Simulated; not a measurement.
The elements of this relaxed trial crystal are hidden behind letters.

```
lattice vectors (Å)
   5.3090    0.0000    0.0000
   0.0000    5.3090    0.0000
   0.0000    0.0000    5.3090
fractional positions
X 0.5000 0.5000 0.0000
X 0.0000 0.5000 0.5000
X 0.5000 0.0000 0.5000
Z 0.5000 0.5000 0.5000
Q 0.0000 0.0000 0.0000
```

The calculation used DFT PBE, scalar-relativistic, plane waves, PAW. Plane waves to 420 eV, an 8×8×8 mesh through Γ for the 5-atom cell and 0.10 eV Gaussian smearing; collinear spin.

* Space group: Pm-3m (No. 221)
* Conventional cell: a = 5.309 Å
* Volume per atom: 29.93 Å³
* Density: 6.71 g/cm³
* Formation energy: −0.26 eV/atom
* Gap on the 8×8×8 mesh of the 5-atom cell: 0 eV (a metal)
* Net moment per atom: 4.45 μB

Energies are uncorrected and count from the elements' standard states at the same level.

Q: X is a lanthanide, Z is a d-block element of period 5 and Q is a p-block element of period 3. Which elements are they?

A: X = Gd, Z = Ru, Q = S, so the formula is Gd3RuS, here in the antiperovskite type. Density times volume gives a mean mass of 6.71 × 29.93/1.6605 = 120.9 u per atom, and this set has 121.0 u. Gd is surrounded by 2 Ru at 2.65 Å, 4 S at 3.75 Å and 8 Gd at 3.75 Å; Ru has 6 Gd at 2.65 Å; S is surrounded by 12 Gd at 3.75 Å. Other sets within the hints have nearly the same mass, so mass alone doesn't settle it; this one was computed.

The 4f shell of Gd is treated without a Hubbard U, which places its levels poorly. The magnetic state reached may not be the lowest. A structure relaxed within its symmetry needn't be a true minimum.

Wall-clock times with 5 atoms in the input, where recorded: PBE single point, 9.3 s; PBE cell relaxation (2 runs), 79 s to 1.8 min each. They ran on one thread of Intel Xeon at 2.6 GHz (Ice Lake). Launch command: `dft run input.yaml --threads 1 --pin off --max-ram 2048MiB --backend cpu --events-out ev --progress --plain --runs-dir out`. The times give a sense of scale, and aren't a controlled comparison. The hosts were shared, so the times are rough. The program was a development build.
